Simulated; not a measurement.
## Cd4Sb2O: competing structures

The calculation used an electronic-structure code, DFT PBE, scalar-relativistic, plane waves, PAW. Settings: cutoff 420 eV, Γ-centred meshes spaced at most about 0.3 Å⁻¹, and about 0.25 Å⁻¹ or finer for metals (2π included), Gaussian smearing. No spin polarisation.

Formation energies are uncorrected and refer to the elements' standard structures at the same level (O₂ as a molecule).

All energies are static (0 K, no zero-point motion). The comparison covers the computed candidates alone. For metals, differences of a few meV/atom aren't resolved. Spin–orbit coupling, which can matter for Sb, is left out. The zero gap of I4/mmm at 24.6 Å³/atom may come from the functional, which often closes small gaps.

Invented guesses were relaxed alike, and ends that match in structure were merged. ΔE counts from the first row. Coordination counts Cd or Sb atoms around O (for each partner element, those within 1.25 times its shortest distance or 1.15 times the sum of covalent radii, where it is the nearest in units of that sum or under 1.3). The ends were matched against large subsets of the Crystallography Open Database and the Materials Project, so a missing match doesn't prove that a structure is unreported.

| # | reached from | type and space group | atoms | Å³/atom | coordination | ΔE (meV/atom) | gap on mesh (eV) | in databases |
| --- | --- | --- | --- | --- | --- | --- | --- | --- |
| 1 | a cell proposed by chemical analogy | I4/mmm (No. 139) | 7 | 24.5 | O 4 | 0 | 0.00 | no match |
| 2 | MnBi2Te4 type (R-3m) | R-3m (No. 166) | 7 | 22.4 | O 6 | 16 | 0.00 | no match |
| 3 | a cell proposed by chemical analogy | I4/mmm (No. 139) | 7 | 23.7 | O 6 | 21 | 0.00 | no match |
| 4 | NaNb2Se4 type (P3m1) | P3m1 (No. 156) | 7 | 22.7 | O 6 | 50 | 0.00 | no match |
| 5 | YTi2Ga4 type (I4/mmm) | I4/mmm (No. 139) | 7 | 24.6 | O 4 | 69 | 0.00 | no match |

The lowest: Space group I4/mmm (No. 139), tetragonal, a = 4.626 Å, c = 16.021 Å. Cd on a site of symmetry -4m2 has 4 Sb at 2.95 Å and 4 Cd at 3.27 Å; Cd on a site of symmetry mmm has 2 O at 2.31 Å and 4 Sb at 3.17 Å; Sb has 4 Cd at 2.95 Å and 4 Cd at 3.17 Å; O is surrounded by 4 Cd at 2.31 Å. Its energy over the elements is −0.19 eV/atom. A negative formation energy is needed for stability but isn't enough: competing phases decide. An observed structure of this formula, if there is one, may be missing.

```yaml
crystal:
  lattice:
    - [-2.31283, 2.31283, 8.01052]
    - [2.31283, -2.31283, 8.01052]
    - [2.31283, 2.31283, -8.01052]
  atoms:
    - { symbol: Cd, position: [0.25000, 0.75000, 0.50000] }
    - { symbol: Cd, position: [0.75000, 0.25000, 0.50000] }
    - { symbol: Cd, position: [0.50000, 0.00000, 0.50000] }
    - { symbol: Cd, position: [0.00000, 0.50000, 0.50000] }
    - { symbol: Sb, position: [0.36427, 0.36427, 0.00000] }
    - { symbol: Sb, position: [0.63573, 0.63573, 0.00000] }
    - { symbol: O, position: [0.00000, 0.00000, 0.00000] }
```

The second: Space group R-3m (No. 166), trigonal, a = 3.580 Å, c = 42.421 Å. Cd on its first site has 3 Cd at 3.00 Å, 3 Sb at 3.13 Å and 6 Cd at 3.58 Å; Cd on its second site is surrounded by 3 O at 2.44 Å and 3 Sb at 3.12 Å; Sb has 6 Cd at 3.12–3.13 Å and 6 Sb at 3.58 Å; around O lie 6 Cd at 2.44 Å. Counting Cd or Sb atoms around O, the first has O 4 and the second has O 6. Cells relaxed within their symmetry can be saddle points. Some structure types and database cells were kept out of the candidates from the start, so a known form may be missing.
